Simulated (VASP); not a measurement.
# Pd (an interface model) in VASP: a series of runs

One crystal, Pd (an interface model), is run at these levels: PBE; tasks: relaxation of cell and atoms, single point.

Everything below comes from runs of VASP 6.6.1. Logs are shortened: lines on timing, memory, paths and dates and some standing lists are left out, and cuts for length are marked.

**1. The structure**

The cell holds a interface, 11 atoms: a = 2.785 Å, b = 2.785 Å, c = 25.013 Å, α = 90.00°, β = 90.00°, γ = 120.00°.

The cell was built by a generator and needn't be a form met in nature.

**2. Relaxation of cell and atoms, PBE**

Input file INCAR:

```
  PREC = Accurate
  ENCUT = 520
  EDIFF = 1E-6
  ISMEAR = 1
  SIGMA = 0.1
  LREAL = F
  LASPH = T
  NELM = 120
  ALGO = Normal
  ISIF = 3
  LWAVE = F
  LCHARG = F
  GGA = PE
  IBRION = 2
  NSW = 90
  EDIFFG = -0.01
  LATTICE_CONSTRAINTS = .FALSE. .FALSE. .TRUE.
  KPAR = 8
```

Input file KPOINTS:

```
Automatic mesh
0
Gamma
  19 19 4
```

Input file POSCAR:

```
Pd
1.0
    2.7849541900      0.0000000000      0.0000000000
   -1.3924771500      2.4118411400      0.0000000000
    0.0000000000      0.0000000000     25.0129619200
Pd
11
Direct
    0.0000000000      0.0000000000      0.0000000000
    0.3333330000      0.6666670000      0.0909090900
    0.6666670000      0.3333330000      0.1818181700
    0.0000000000      0.0000000000      0.2727272600
    0.3333330000      0.6666670000      0.3636363500
    0.6666670000      0.3333330000      0.4545454400
    0.0000000000      0.0000000000      0.5454545200
    0.3333330000      0.6666670000      0.6363636100
    0.6666670000      0.3333330000      0.7272727000
    0.0000000000      0.0000000000      0.8181817800
    0.3333330000      0.6666670000      0.9090908700
```

Potentials or basis: VASP PAW PBE potentials, release 64 (Pd).

Command:

```console
> cat potpaw_PBE.64/Pd/POTCAR > POTCAR
> mpirun -np 8 vasp_std > vasp.out
```

OUTCAR:

```text
PREC = Accurate
   ENCUT = 520
   EDIFF = 1E-6
   ISMEAR = 1
   LREAL = F
   LASPH = T
   NELM = 120
   ISIF = 3
   GGA = PE
   IBRION = 2
   NSW = 90
   EDIFFG = -0.01

 ion  position               nearest neighbor table
   1  0.000  0.000  0.000-   2 2.78  11 2.78   2 2.78   2 2.78  11 2.78  11 2.78
   2  0.333  0.667  0.091-   3 2.78   3 2.78   1 2.78   1 2.78   1 2.78   3 2.78
   3  0.667  0.333  0.182-   2 2.78   2 2.78   4 2.78   4 2.78   4 2.78   2 2.78
   4  0.000  0.000  0.273-   5 2.78   3 2.78   5 2.78   3 2.78   5 2.78   3 2.78
   5  0.333  0.667  0.364-   6 2.78   4 2.78   6 2.78   4 2.78   4 2.78   6 2.78
   6  0.667  0.333  0.455-   7 2.78   5 2.78   5 2.78   7 2.78   7 2.78   5 2.78
   7  0.000  0.000  0.545-   6 2.78   8 2.78   6 2.78   6 2.78   8 2.78   8 2.78
   8  0.333  0.667  0.636-   9 2.78   7 2.78   9 2.78   7 2.78   7 2.78   9 2.78
   9  0.667  0.333  0.727-  10 2.78   8 2.78   8 2.78  10 2.78  10 2.78   8 2.78
  10  0.000  0.000  0.818-   9 2.78  11 2.78   9 2.78   9 2.78  11 2.78  11 2.78
  11  0.333  0.667  0.909-  10 2.78   1 2.78  10 2.78  10 2.78   1 2.78   1 2.78

  LATTYP: Found a hexagonal cell.
 ALAT       =     2.7849541900
 C/A-ratio  =     8.9814626071

  Lattice vectors:

 A1 = (   2.7849541900,   0.0000000000,   0.0000000000)
 A2 = (  -1.3924771500,   2.4118411400,   0.0000000000)
 A3 = (   0.0000000000,   0.0000000000,  25.0129619200)

Analysis of symmetry for initial positions (statically):
=====================================================================
 Subroutine PRICEL returns:
 Original cell was already a primitive cell.

 Routine SETGRP: Setting up the symmetry group for a
 hexagonal supercell.

 Subroutine GETGRP returns: Found 12 space group operations
 (whereof  6 operations were pure point group operations)
 out of a pool of 24 trial point group operations.

The static configuration has the point symmetry C_3v.
 The point group associated with its full space group is D_3d.

Analysis of symmetry for dynamics (positions and initial velocities):
=====================================================================
 Subroutine PRICEL returns:
 Original cell was already a primitive cell.

 Routine SETGRP: Setting up the symmetry group for a
 hexagonal supercell.

 Subroutine GETGRP returns: Found 12 space group operations
 (whereof  6 operations were pure point group operations)
 out of a pool of 24 trial point group operations.

The dynamic configuration has the point symmetry C_3v.
 The point group associated with its full space group is D_3d.

 Subroutine INISYM returns: Found 12 space group operations
 (whereof  6 operations are pure point group operations),
 and found     1 'primitive' translations

----------------------------------------------------------------------------------------

                                     Primitive cell

  volume of cell :     168.0087

  direct lattice vectors                    reciprocal lattice vectors
     2.784954190  0.000000000  0.000000000     0.359072334  0.207310511  0.000000000
    -1.392477150  2.411841140  0.000000000     0.000000000  0.414621006  0.000000000
     0.000000000  0.000000000 25.012961920     0.000000000  0.000000000  0.039979272

  length of vectors
     2.784954190  2.784954272 25.012961920     0.414621018  0.414621006  0.039979272

  position of ions in fractional coordinates (direct lattice)
     0.000000000  0.000000000  0.000000000
     0.333333000  0.666667000  0.090909090
     0.666667000  0.333333000  0.181818170
     0.000000000  0.000000000  0.272727260
     0.333333000  0.666667000  0.363636350
     0.666667000  0.333333000  0.454545440
     0.000000000  0.000000000  0.545454520
     0.333333000  0.666667000  0.636363610
     0.666667000  0.333333000  0.727272700
     0.000000000  0.000000000  0.818181780
     0.333333000  0.666667000  0.909090870

  ion indices of the primitive-cell ions
   primitive index   ion index
                 1           1
                 2           2
                 3           3
                 4           4
                 5           5
                 6           6
[... 24 lines left out ...]
  Shift w.r.t. Gamma in fractional coordinates (k-lattice)
     0.000000000  0.000000000  0.000000000

 Subroutine IBZKPT returns following result:
 ===========================================

 Found    150 irreducible k-points:

 Following reciprocal coordinates:
            Coordinates               Weight
  0.000000  0.000000  0.000000      1.000000
  0.052632 -0.000000  0.000000      6.000000
  0.105263 -0.000000  0.000000      6.000000
  0.157895 -0.000000  0.000000      6.000000
  0.210526 -0.000000  0.000000      6.000000
  0.263158  0.000000  0.000000      6.000000
[... 16 lines left out ...]
  0.263158  0.105263  0.000000     12.000000
  0.315789  0.105263  0.000000     12.000000
 [... further k-points ...]
   k-points           NKPTS =    150   k-points in BZ     NKDIM =    150   number of bands    NBANDS=     66
   number of dos      NEDOS =    301   number of ions     NIONS =     11
   total plane-waves  NPLWV = 110592
   dimension x,y,z NGX =    24 NGY =   24 NGZ =  192
   dimension x,y,z NGXF=    48 NGYF=   48 NGZF=  384
   ions per type =              11
   NGX,Y,Z   is equivalent  to a cutoff of  14.33, 14.33, 12.76 a.u.
   NGXF,Y,Z  is equivalent  to a cutoff of  28.65, 28.65, 25.52 a.u.
 SYSTEM =  unknown system
   PREC   = accura    normal or accurate (medium, high low for compatibility)
   ISTART =      0    job   : 0-new  1-cont  2-samecut
   ICHARG =      2    charge: 1-file 2-atom 10-const
   ISPIN  =      1    spin polarized calculation?
   LNONCOLLINEAR =      F non collinear calculations
   LSORBIT =      F    spin-orbit coupling
   LASPH  =      T    aspherical Exc in radial PAW
   ENCUT  =  520.0 eV  38.22 Ry    6.18 a.u.   5.18  5.18 46.51*2*pi/ulx,y,z
   NELM   =    120;   NELMIN=  2; NELMDL= -5     # of ELM steps
   EDIFF  = 0.1E-05   stopping-criterion for ELM
   LREAL  =      F    real-space projection
   EDIFFG = -.1E-01   stopping-criterion for IOM
   NSW    =     90    number of steps for IOM
   IBRION =      2    ionic relax: 0-MD 1-quasi-New 2-CG
   NFREE  =      1    steps in history (QN), initial steepest desc. (CG)
   ISIF   =      3    stress and relaxation
   ISYM   =      2    0-nonsym 1-usesym 2-fastsym
   POTIM  = 0.5000    time-step for ionic-motion
   TEBEG  =    0.0;   TEEND  =   0.0 temperature during run
   PSTRESS=    0.0 pullay stress
   NELECT =     110.0000    total number of electrons
   NUPDOWN=      -1.0000    fix difference up-down
   EMIN   =  10.00;   EMAX   =-10.00  energy-range for DOS
   EFERMI =   0.00;   METHOD = LEGACY
   ISMEAR =     1;   SIGMA  =   0.10  broadening in eV -4-tet -1-fermi 0-gaus
   EFERMI_NEDOS =   21; number of points for ismear=-14 and -15
   IALGO  =     38    algorithm
   IMIX   =      4    mixing-type and parameters
     AMIX     =   0.40;   BMIX     =  1.00
     AMIX_MAG =   1.60;   BMIX_MAG =  1.00
  volume/ion in A,a.u.               =      15.27       103.07
  Fermi-wavevector in a.u.,A,eV,Ry     =   1.421549  2.686338 27.494666  2.020801
  Thomas-Fermi vector in A             =   2.542347
   LORBIT       =      0    0 simple, 1 ext, 2 COOP (PROOUT), +10 PAW based schemes
   GGA     = PE    functional components
   LHFCALC =     F    Hartree Fock is set to
   AEXX    =    0.0000 exact exchange contribution
   IVDW    =     0    specifies the selected vdW correction
   LEPSILON=     F    determine dielectric tensor
   LRPA    =     F    only Hartree local field effects (RPA)
 conjugate gradient relaxation of ions
 non-spin polarized calculation
 Methfessel and Paxton  Order N= 1 SIGMA  =   0.10
  energy-cutoff  :      520.00
  volume of cell :      168.01
 maximum number of plane-waves:      4566
 NGX is ok and might be reduce to    24
   NGX = 11   NGY = 11   NGZ = 93

--------------------------------------- Ionic step        1  -------------------------------------------

 number of electron     110.0000020 magnetization

 Free energy of the ion-electron system (eV)
  ---------------------------------------------------
  ext. energy  EPLUGINS =         0.00000000
  ---------------------------------------------------
  free energy    TOTEN  =       -57.31183825 eV

  energy without entropy =      -57.30585826  energy(sigma->0) =      -57.30984492

------------------------ aborting loop because EDIFF is reached ----------------------------------------

  FORCE on cell =-STRESS in cart. coord.  units (eV):
  Direction    XX          YY          ZZ          XY          YZ          ZX
  --------------------------------------------------------------------------------------
  -------------------------------------------------------------------------------------
  Total        0.1007088      0.1007088      0.7268738     -0.0000000      0.0000000      0.0000000
  in kB        0.9603864      0.9603864      6.9316674     -0.0000000      0.0000000      0.0000000
  external PRESSURE =       2.9508134 kB  Pullay stress =       0.0000000 kB
[... 116 lines left out ...]
  FREE ENERGIE OF THE ION-ELECTRON SYSTEM (eV)
  ---------------------------------------------------
  free  energy   TOTEN  =       -57.3135595496 eV

  energy  without entropy=      -57.3074450318  energy(sigma->0) =      -57.31152138

[... ionic steps 4 to 8 ...]

--------------------------------------- Ionic step        9  -------------------------------------------

 number of electron     110.0000024 magnetization

------------------------ aborting loop because EDIFF is reached ----------------------------------------
[... 85 lines left out ...]
--------------------------------------- Ionic step       11  -------------------------------------------

 number of electron     110.0000026 magnetization

 Free energy of the ion-electron system (eV)
  ---------------------------------------------------
  ext. energy  EPLUGINS =         0.00000000
  ---------------------------------------------------
  free energy    TOTEN  =       -57.31466162 eV

  energy without entropy =      -57.30864914  energy(sigma->0) =      -57.31265746

 E-fermi :   9.1631     XC(G=0): -12.9505

 val. band max:        9.1630108693   @ k =   0.3158   0.2105   0.0000
 cond. band min:       9.1633651163   @ k =  -0.1579   0.4737   0.2500
 fundamental gap:      0.0003542470
 Fermi energy:         9.1630536208

 k-point     1 :       0.0000    0.0000    0.0000
  band No.  band energies     occupation
      1       2.3085      2.00000
      2       2.5849      2.00000
      3       2.6053      2.00000
      4       3.3497      2.00000
      5       3.3517      2.00000
      6       4.0846      2.00000
[... 1645 lines left out ...]
     65      15.4606      0.00000
     66      16.0700      0.00000

 [... further k-points ...]

------------------------ aborting loop because EDIFF is reached ----------------------------------------

  FORCE on cell =-STRESS in cart. coord.  units (eV):
  Direction    XX          YY          ZZ          XY          YZ          ZX
  --------------------------------------------------------------------------------------
  -------------------------------------------------------------------------------------
  Total       -0.2326669     -0.2326669      0.0372192      0.0000000      0.0000000      0.0000000
  in kB       -2.2128084     -2.2128085      0.3539776      0.0000001      0.0000000      0.0000000
  external PRESSURE =      -1.3572131 kB  Pullay stress =       0.0000000 kB
[... 26 lines left out ...]
  FREE ENERGIE OF THE ION-ELECTRON SYSTEM (eV)
  ---------------------------------------------------
  free  energy   TOTEN  =       -57.3146616165 eV

  energy  without entropy=      -57.3086491393  energy(sigma->0) =      -57.31265746

 reached required accuracy - stopping structural energy minimisation
```

Run time: 31 min. Hardware: 8 MPI ranks of AMD EPYC 9R45 (Zen 5), shared host; peak memory 1.2 GiB.

Results:

```yaml
Free_energy: -57.3147 eV
Relaxed_volume: 15.31 Å³/atom
Relaxed_cell: a = 2.785 Å, b = 2.785 Å, c = 25.080 Å, α = 90.00°, β = 90.00°, γ = 120.00°
Space_group_after_relaxing_to_0.05_Å: P-3m1 (No. 164)
Energy_gained_by_relaxing: 0.3 meV/atom
Ionic_steps: 11
Pressure_after_relaxing: -0.1 GPa
Largest_force_after_relaxing: 0.009 eV/Å
Band_gap_on_the_k_mesh: none (metal or under the smearing width)
```

Forces in eV/Å, atoms in the order of the input:
```
Pd   0.000  0.000 -0.003
Pd   0.000  0.000 -0.001
Pd   0.000  0.000  0.007
Pd   0.000  0.000 -0.008
Pd   0.000  0.000  0.009
Pd   0.000  0.000  0.000
Pd   0.000  0.000 -0.009
Pd   0.000  0.000  0.008
Pd   0.000  0.000 -0.007
Pd   0.000  0.000  0.001
Pd   0.000  0.000  0.003
```

The path:
| step | energy change (eV) | largest force (eV/Å) | pressure (GPa) | volume (Å³) |
| --- | --- | --- | --- | --- |
| 1 | 0.0000 | 0.0739 | 0.30 | 168.01 |
| 2 | -0.0017 | 0.0516 | -0.21 | 168.54 |
| 3 | -0.0017 | 0.0482 | -0.29 | 168.63 |
| 4 | -0.0021 | 0.0328 | -0.25 | 168.58 |
| 5 | -0.0024 | 0.0347 | -0.16 | 168.49 |
| 6 | -0.0026 | 0.0193 | -0.14 | 168.47 |
| 7 | -0.0027 | 0.0239 | -0.11 | 168.44 |
| 8 | -0.0028 | 0.0161 | -0.19 | 168.53 |
| 9 | -0.0028 | 0.0185 | -0.21 | 168.55 |
| 10 | -0.0028 | 0.0133 | -0.17 | 168.50 |
| 11 | -0.0028 | 0.0089 | -0.14 | 168.46 |

Final structure:
```xyz
11
Lattice="2.7850 0.0000 0.0000 -1.3925 2.4118 0.0000 0.0000 0.0000 25.0804" Properties=species:S:1:pos:R:3 pbc="T T T"
Pd    0.0000    0.0000    0.0113
Pd    0.0000    1.6079    2.2995
Pd    1.3925    0.8039    4.5718
Pd    0.0000    0.0000    6.8473
Pd    0.0000    1.6079    9.1226
Pd    1.3925    0.8039   11.4002
Pd    0.0000    0.0000   13.6778
Pd    0.0000    1.6079   15.9531
Pd    1.3925    0.8039   18.2285
Pd    0.0000    0.0000   20.5008
Pd    0.0000    1.6079   22.7890
```

**3. Single point, PBE**

This run uses another cell than the first one, of 15.31 Å³/atom, 1.003 times its volume.

Input file INCAR:

```
PREC = Accurate ; ENCUT = 520
EDIFF = 1E-6 ; ISMEAR = 1
SIGMA = 0.1 ; LREAL = False
LASPH = True ; NELM = 100
ALGO = Normal ; ISIF = 2
LWAVE = False ; LCHARG = True
GGA = PE ; LVHAR = True
KPAR = 8
```

KPOINTS is that of step 2.

Input file POSCAR:

```
Pd                                      
1.0
    2.7849541900      0.0000000000      0.0000000000
   -1.3924771500      2.4118411400      0.0000000000
    0.0000000000      0.0000000000     25.0804102723
  Pd            
    11
Direct
     0.0000000000000000    0.0000000000000000    0.0004520398767542
     0.3333330000000032    0.6666669999999968    0.0916869839580407
     0.6666669999999968    0.3333330000000032    0.1822872192779979
     0.0000000000000000    0.0000000000000000    0.2730124936961729
     0.3333330000000032    0.6666669999999968    0.3637347366433137
     0.6666669999999968    0.3333330000000032    0.4545454399999969
     0.0000000000000000    0.0000000000000000    0.5453561333566862
     0.3333330000000032    0.6666669999999968    0.6360783763038272
     0.6666669999999968    0.3333330000000032    0.7268036507220019
     0.0000000000000000    0.0000000000000000    0.8174038860419591
     0.3333330000000032    0.6666669999999968    0.9086388301232459
```

Potentials or basis: VASP PAW PBE potentials, release 64 (Pd).

Command:

```console
> cat potpaw_PBE.64/Pd/POTCAR > POTCAR
> mpirun -np 8 vasp_std > vasp.out
```

OUTCAR:

```text
PREC = Accurate
   ENCUT = 520
   EDIFF = 1E-6
   ISMEAR = 1
   LREAL = False
   LASPH = True
   NELM = 100
   ISIF = 2
   GGA = PE

 ion  position               nearest neighbor table
   1  0.000  0.000  0.000-   2 2.80   2 2.80   2 2.80  11 2.81  11 2.81  11 2.81
   2  0.333  0.667  0.092-   3 2.78   3 2.78   3 2.78   1 2.80   1 2.80   1 2.80
   3  0.667  0.333  0.182-   2 2.78   2 2.78   2 2.78   4 2.79   4 2.79   4 2.79
   4  0.000  0.000  0.273-   5 2.79   5 2.79   5 2.79   3 2.79   3 2.79   3 2.79
   5  0.333  0.667  0.364-   4 2.79   4 2.79   4 2.79   6 2.79   6 2.79   6 2.79
   6  0.667  0.333  0.455-   7 2.79   5 2.79   5 2.79   7 2.79   7 2.79   5 2.79
[... 1887 lines left out ...]
 VOLUME and BASIS-vectors are now :
 -----------------------------------------------------------------------------
  energy-cutoff  :      520.00
  volume of cell :      168.46
      direct lattice vectors                 reciprocal lattice vectors
     2.784954190  0.000000000  0.000000000     0.359072334  0.207310511  0.000000000
    -1.392477150  2.411841140  0.000000000     0.000000000  0.414621006  0.000000000
     0.000000000  0.000000000 25.080410272     0.000000000  0.000000000  0.039871756

 POSITION                                       TOTAL-FORCE (eV/Angst)
 -----------------------------------------------------------------------------------
      0.00000      0.00000      0.01134         0.000000      0.000000     -0.003139
     -0.00000      1.60789      2.29955         0.000000      0.000000     -0.001084
      1.39248      0.80395      4.57184        -0.000000      0.000000      0.007147
      0.00000      0.00000      6.84727         0.000000     -0.000000     -0.008578
     -0.00000      1.60789      9.12262        -0.000000     -0.000000      0.008652
      1.39248      0.80395     11.40019        -0.000000      0.000000     -0.000000
      0.00000      0.00000     13.67776         0.000000      0.000000     -0.008652
     -0.00000      1.60789     15.95311        -0.000000      0.000000      0.008578
      1.39248      0.80395     18.22853        -0.000000     -0.000000     -0.007147
      0.00000      0.00000     20.50082        -0.000000      0.000000      0.001084
     -0.00000      1.60789     22.78903        -0.000000      0.000000      0.003139
 -----------------------------------------------------------------------------------
    total drift:                                0.000299     -0.000173      0.000192

  FREE ENERGIE OF THE ION-ELECTRON SYSTEM (eV)
  ---------------------------------------------------
  free  energy   TOTEN  =       -57.3149341726 eV

  energy  without entropy=      -57.3089315346  energy(sigma->0) =      -57.31293329
```

Run time: 6 min. Hardware: 8 MPI ranks of AMD EPYC 9R45 (Zen 5), shared host; peak memory 1.1 GiB.

Results:

```
Free energy            : -57.3149 eV
Pressure               : -0.1 GPa
Largest force          : 0.009 eV/Å
Band gap on the k mesh : none (metal or under the smearing width)
```

Forces in eV/Å, atoms in the order of the input:
```
Pd   0.000  0.000 -0.003
Pd   0.000  0.000 -0.001
Pd   0.000  0.000  0.007
Pd   0.000  0.000 -0.009
Pd   0.000  0.000  0.009
Pd   0.000  0.000  0.000
Pd   0.000  0.000 -0.009
Pd   0.000  0.000  0.009
Pd   0.000  0.000 -0.007
Pd   0.000  0.000  0.001
Pd   0.000  0.000  0.003
```

Stress tensor (GPa, compression positive):
```
-0.21  0.00  0.00
 0.00 -0.21  0.00
 0.00  0.00  0.04
```

Levels at points of the mesh, in eV from the Fermi level:
| k point | band 53 | band 54 | band 55 | band 56 | band 57 | band 58 |
| --- | --- | --- | --- | --- | --- | --- |
| (0.00, 0.00, 0.00) | -0.83 | -0.83 | -0.83 | -0.83 | -0.44 | -0.44 |
| (0.00, 0.00, 0.50) | -1.01 | -0.64 | -0.64 | -0.59 | -0.59 | -0.27 |

(Part 1 of 2 ends here.)
